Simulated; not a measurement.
An input:

```yaml
crystal:
  lattice:
    - [3.542758142, 0.0, 0.0]
    - [-1.771379071, 3.0681185504, 0.0]
    - [0.0, 0.0, 5.552430554]
  atoms:
    - { symbol: Lu, position: [0.3333333333, 0.6666666667, 0.25] }
    - { symbol: Lu, position: [0.6666666667, 0.3333333333, 0.75] }
hamiltonian:
  xc: revpbe
  pseudopotentials:
    kind: paw
    paw:
      Lu: "pseudopotentials/Lu.paw"
basis:
  ecutwfc: 420
  fft_grid_basis: typed
kpoints:
  mp_grid: { grid: [17, 17, 10], shift: [0, 0, 0] }
magnetization:
  spin_polarized: false
scf:
  occupations: { method: fermi_dirac, width: 0.1 }
output:
  stress: true
```

Terminal output

```
band count auto-derived: 31 (N_el = 50.0; filled up to band 25; 30 by the electrons, moments and atoms)
Engine: dft, x86_64-unknown-linux-gnu
Pseudopotentials: kind: paw
Pseudopotential: Lu, paw, valence charge 25, recommended cutoff 420 eV (normal) 
Functional definition: revPBE
  parameter kappa = 1.245
  parameter beta = 0.06672455060314922
  exchange = pbe_x(kappa = kappa, mu = beta*pi^2/3)
  correlation = pbe_c(beta = beta)
Crystal: 2 atoms, lattice volume = 60.353 Å³
Basis set: ecut = 420 eV, 1153 PW (Γ)
Bands: 31, of which v1, the nominal top of the filled ones, is band 25 counted from 1 (24 counted from 0)
Symmetry: 24 space group operations
Space group: P63/mmc (ITA 194), of the structure as read, at distance tolerance 3.9e-5 Å
k-points: 198 of 2890
Non-local potential: Lu, projectors of the file, l = 0: 3, l = 1: 2, l = 2: 2, l = 3: 3
PAW form: soft (Blöchl's): semilocal exchange-correlation on the pseudo side does not see the compensation charge
PAW frozen core: Lu, regenerated for the run's functional, and the local potential with it (the file was generated under x = pbe(κ = 0.804, μ = 0.2195149727645171), c = pbe(β = 0.06672455060314922))
PAW one-centre angular grid: Lu, 590 points (default); XC on 64 Gauss nodes
Initial density: superposition of atomic densities (neutral atoms: chi_scale 0, normalization atom), corrected by the library's trained network
Initial wavefunctions: pseudopotential atomic-orbital guess
Functional: x = revpbe(κ = 1.245, μ = 0.2195149727645171), c = pbe(β = 0.06672455060314922)
SCF iter   1: F=—  HF=-29482.447744 eV  |F-HF|=—  |Δ(HF+E_count)|=         —  Δρ=2.28e-3  dr2=1.92e-3  ethr=1.77e-3  ⟨swp⟩=5.2  Hψ=26089  notcnv=0
SCF iter   2: F=—  HF=-29482.443729 eV  |F-HF|=—  |Δ(HF+E_count)|=   4.02e-3  Δρ=1.94e-3  dr2=1.68e-3  ethr=3.83e-6  ⟨swp⟩=3.6  Hψ=18913  notcnv=0
SCF iter   3: F=—  HF=-29482.441388 eV  |F-HF|=—  |Δ(HF+E_count)|=   2.34e-3  Δρ=1.28e-3  dr2=7.61e-4  ethr=3.35e-6  ⟨swp⟩=2.9  Hψ=14127  notcnv=0
SCF iter   4: F=—  HF=-29482.441575 eV  |F-HF|=—  |Δ(HF+E_count)|=   1.88e-4  Δρ=5.75e-4  dr2=1.45e-4  ethr=1.52e-6  ⟨swp⟩=2.6  Hψ=13698  notcnv=0
SCF iter   5: F=—  HF=-29482.441549 eV  |F-HF|=—  |Δ(HF+E_count)|=   2.63e-5  Δρ=1.68e-4  dr2=1.14e-5  ethr=2.90e-7  ⟨swp⟩=2.3  Hψ=11190  notcnv=0
SCF iter   6: F=—  HF=-29482.441507 eV  |F-HF|=—  |Δ(HF+E_count)|=   4.15e-5  Δρ=6.56e-5  dr2=1.09e-6  ethr=2.27e-8  ⟨swp⟩=3.4  Hψ=14661  notcnv=0
SCF iter   7: F=—  HF=-29482.441480 eV  |F-HF|=—  |Δ(HF+E_count)|=   2.79e-5  Δρ=1.31e-5  dr2=3.95e-8  ethr=2.00e-10  ⟨swp⟩=5.8  Hψ=46321  notcnv=0
SCF iter   8: F=—  HF=-29482.441479 eV  |F-HF|=—  |Δ(HF+E_count)|=   3.63e-7  Δρ=2.67e-6  dr2=4.86e-9  ethr=7.89e-11  ⟨swp⟩=6.8  Hψ=31707  notcnv=0
SCF iter   9: F=-29482.441479 eV  HF=-29482.441479 eV  |F-HF|=9.46e-9  |Δ(HF+E_count)|=   3.28e-8  Δρ=9.62e-7  dr2=4.93e-10  ethr=9.72e-12  ⟨swp⟩=5.7  Hψ=27573  notcnv=0
SCF 1 converged in 9 iterations: F = -29482.441479 eV  dr2 = 4.93e-10
SCF converged after 9 iterations
Free energy (F): -29482.441479 eV
Harris-Foulkes:  -29482.441479 eV  (|F-HF|=9.46e-9)
Internal energy: -29482.329513 eV  (E = F + TS)
E sigma→0 (E₀):  -29482.385496 eV
Entropy (-TS):   -0.111966 eV (-55.983 meV/atom)
Fermi energy:    13.253908 eV
--- Per-component energies (eV) ---
  E_band       = -34.678565
  E_kinetic    = 834.169523
  E_local      = -13627.192695  (includes V_loc(G=0)·N_el)
  E_nonlocal   = 1151.530427
  E_hartree    = 5707.679551
  E_xc         = -435.583852
  E_vxc        = -514.545338  (∫ρ·V_xc dr)
  E_paw        = -14765.788084  (= ΣΔE_a)
  E_vpaw       = 705.997671  (= ΣTr[D̂ρ^β])
  E_aug_tail   = 0.000074  (compensation charges beyond the density's cutoff)
  E_ewald      = -8346.914605
  E_core_change = -0.229853  (= ΣΔE_core)
  E_smearing   = -0.111966  (= −TS)
  E_closure    = 0.000000  (closes the sum)
  Σ components = -29482.441479   (vs F -29482.441479, Δ=0.00e0)
--- Stress (GPa, compression-positive) ---
        0.003117       0.000000       0.000000
        0.000000       0.003117       0.000000
        0.000000       0.000000       0.013611
  P = ⅓ Tr σ = 0.0066 GPa (0.066 kbar)
```

Time and hardware: the revPBE equation of state behind this (2 atoms in its input) took 6.3 s of wall time on 4 threads (processor not recorded). The program was a development build.
